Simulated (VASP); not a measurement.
Here is a VASP 6.6.1 calculation.

INCAR

```
SYSTEM = S
PREC     = Accurate       ! precision mode
ENCUT    = 520            ! plane-wave cutoff, eV
EDIFF    = 1E-7           ! SCF threshold, eV
ISMEAR   = -1             ! smearing method
SIGMA    = 0.03           ! smearing width, eV
LREAL    = .FALSE.        ! projectors in reciprocal space
LASPH    = .TRUE.         ! aspherical terms in the spheres
NELM     = 100            ! most SCF steps
ALGO     = Normal         ! electronic algorithm
ISIF     = 2              ! what is computed and relaxed
LWAVE    = .FALSE.        ! write WAVECAR
LCHARG   = .FALSE.        ! write CHGCAR
GGA      = PE             ! functional
NBANDS   = 9              ! bands
```

Contents of KPOINTS:

```
regular mesh
0
G
  20 20 20
  0 0 0
```

POSCAR

```
S
1.0
   -1.5567944952      1.5805020256      1.5805020256
    1.5805020256     -1.5567944952      1.5805020256
    1.5805020256      1.5805020256     -1.5567944952
S
1
Direct
    0.0000000000      0.0000000000      0.0000000000
```

Potentials or basis: VASP PAW PBE potentials, release 64 (S).

Launch:

```console
$ cat potpaw_PBE.64/S/POTCAR > POTCAR
$ mpirun -np 1 vasp_std > vasp.out
```

(1) Predict the pressure.

(2) Predict the band gap on the k mesh.

Results:

(1) -0.3 GPa.

(2) none (metal or under the smearing width).

The PBE single point behind this took 44 s on one MPI rank of Intel Xeon Platinum 8488C (Sapphire Rapids). The host was shared with other jobs, which can slow a run.
